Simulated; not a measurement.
RbH built on the CsCl prototype, relaxed with r2SCAN: the symmetry is Pm-3m (No. 221, cubic); conventional cell a = 3.568 Å, 22.72 Å³ an atom. Rb has 8 H at 3.09 Å; H has 8 Rb at 3.09 Å. One-shot G0W0@PBE in a PAW code on a 4×4×4 mesh (contour deformation, no spin-orbit coupling), from a PBE gap of 2.366 eV over the mesh points (the G0W0 gap is indirect on the mesh); the number N of bands summed and the screening cutoff rise together. The calculation is spin-unpolarised, and the structure need not be a phase that has been made.

| N | cutoff (eV) | 1000/N | G0W0 gap (eV) |
| --- | --- | --- | --- |
| 78 | 80 | 12.821 | 4.230 |
| 175 | 140 | 5.714 | 4.326 |

Lay a straight line in 1000/N through these rows.
The slope is -0.0135 eV per unit of 1000/N and the intercept 4.403 eV.

Predict the gap at N = 318 (210 eV).
4.403 + (-0.0135) × 3.145 = 4.361 eV; the run gives 4.354 eV, -0.007 eV from the line.

With that run's result added, what limit do the last two rows suggest?
Their slope is (4.354 − 4.326)/(3.145 − 5.714) = -0.0109, which meets 1/N = 0 at 4.39 eV, against 4.403 eV from the first line. The slope flattens, so the first line overshoots; the k mesh isn't extrapolated.

Run times: 3 timed runs behind this (inputs of 2 atoms) took 14 s to 1.8 min of wall time each, on 2 threads of Intel Xeon at 2.5 GHz (Skylake/Cascade Lake). Launch command: `dft run input.yaml --threads 2 --pin off --max-ram 3686MiB --backend cpu --events-out ev --progress --plain --runs-dir out`. The hosts were shared with other jobs. The program was a development build.
